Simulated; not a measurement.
KNaCl2, ordered on the rocksalt lattice (P4/mmm) with 4 atoms a cell, relaxed with r2SCAN, was run in a PAW code under altered settings. All numbers are computed, without spin polarisation but where a row says otherwise.

```
CELL_PARAMETERS angstrom
4.25429 0.00000 0.00000
0.00000 4.25429 0.00000
0.00000 0.00000 6.01241
ATOMIC_POSITIONS crystal
Na 0.00000 0.00000 0.00000
Cl 0.00000 0.00000 0.50000
K 0.50000 0.50000 0.50000
Cl 0.50000 0.50000 0.00000
```

The base run's other keys:
```yaml
kpoints:
  mp_grid: { grid: [4, 4, 2] }
hamiltonian:
  xc: hse06
scf:
  occupations: { method: fixed }
  n_extra_bands: 5
```

It takes 11 iterations with 2141 plane waves at 420 eV and 12 k points, and leaves a mean stress of +0.52 GPa. The gap over this mesh is 6.113 eV. It ran on 4 threads of Arm Neoverse N1 (shared host).

Outcomes, with energy and stress as changes against the base:
```
                                      setting    outcome  ΔF (meV/atom)  Δ mean stress (GPa)  gap on the mesh (eV)  iterations  wall time
     PBE hybrid, exx coeff 0.4, omega 0.3 1/Å  converged              –                 -0.2                 6.542          11       20 s
hamiltonian.xc: r2scan50 (cutoff then 500 eV)  converged              –                 -0.7                 9.018          14       36 s
                    scf.exx.q_mesh: [3, 3, 3]    refused              –                    –                     –           –     0.47 s
                   scf.occupations: cold 0.05  converged            0.0                  0.0                 6.113          10       19 s
```
A dash marks a value that wasn't obtained or can't be compared. Stress is positive in compression. The base took 20 s. The base's mesh is coarse for a hybrid, so its own values aren't converged.

- PBE hybrid, exx coeff 0.4, omega 0.3 1/Å. That is 40 % exact exchange, screened with ω = 0.3 1/Å, against HSE06's 25 % screened at 0.208 1/Å. The mean stress moves by -0.2 GPa and the gap on the mesh by +0.429 eV (to 6.542). Totals of different functionals aren't comparable.
- hamiltonian.xc: r2scan50. The cutoff follows the functional, from 420 to 500 eV. The mean stress moves by -0.7 GPa and the gap on the mesh by +2.906 eV (to 9.018). It's another functional on the same cell, so totals aren't comparable.
- scf.exx.q_mesh: [3, 3, 3]. The input is refused before any iteration. Error: invalid value for `scf.exx.q_mesh`: must divide elementwise kpoints.mp_grid.grid

Within 1 meV an atom, 0.1 GPa and 0.005 eV of the base stay: scf.occupations: cold 0.05.

The program warns that its thresholds are loose for a hybrid's stress.

The meshes of the hybrids are coarse, so their gaps aren't converged to the digits shown.
